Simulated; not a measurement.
Structure: Ga2SbAs as one 4-atom ordering (R3m) on the zincblende lattice, at its r2SCAN minimum. The symmetry is R3m (No. 160, trigonal); a = 4.181 Å, c = 20.464 Å in the conventional setting, 25.81 Å³ an atom. As is surrounded by 4 Ga at 2.45–2.53 Å; Sb is surrounded by 4 Ga at 2.60–2.65 Å; Ga is surrounded by 3 As at 2.53 Å and 1 Sb at 2.65 Å; Ga is surrounded by 1 As at 2.45 Å and 3 Sb at 2.60 Å.

```xyz
4
Lattice="2.0903 1.2068 6.8215 -2.0903 1.2068 6.8215 0.0000 -2.4137 6.8215" Properties=species:S:1:pos:R:3 pbc="T T T"
As    0.0000    0.0000    0.0029
Sb    0.0000    0.0000   10.2338
Ga    0.0000    0.0000   12.8876
Ga    0.0000    0.0000    2.4561
```

The questions ask for values computed with a PAW code on this geometry. These are computed values for a non-magnetic cell that may be hypothetical; none is a measurement.

Task: Is there a gap with PBE, and of what kind?

Result: With PBE the bands overlap by 0.04 eV (counted from 1, band 28 peaks at Γ and band 29 bottoms out at Γ–T (0.20 of the way from Γ)): no gap.

Task: How does the gap change from PBE to PBE+SOC (8×8×8)?

Result: PBE+SOC gives an indirect gap of 0.06 eV, from Γ–T (0.25 of the way from Γ) to Γ–T (0.50 of the way from Γ); the least direct gap is 0.10 eV at Γ–T (0.50 of the way from Γ). (This is within a few times the smearing of 0.02 eV, so the filling near the edges can be smeared.)

Task: Estimate the gap with r2SCAN on 8×8×8.

Result: r2SCAN gives a gap of zero: filled and empty bands touch at Γ.

Only the levels marked +SOC include spin-orbit coupling.

Gaps or overlaps of about a tenth of an eV are at the limit of these meshes: between the points read a gap can be smaller or closed.

Cost: 5 timed runs behind this (inputs of 4 atoms) took 32 s to 2.6 min of wall time each (median 68 s), on 2 threads (processor not recorded). Among them: PBE band structure, 32 s; r2SCAN single point, 61 s; PBE relaxation, 68 s; r2SCAN relaxation, 2.3 min. Launch command: `dft run input.yaml --threads 2 --pin off --max-ram 2211MiB --backend cpu --events-out ev --progress --plain --runs-dir out`. This isn't a like-for-like benchmark. The program was a development build.
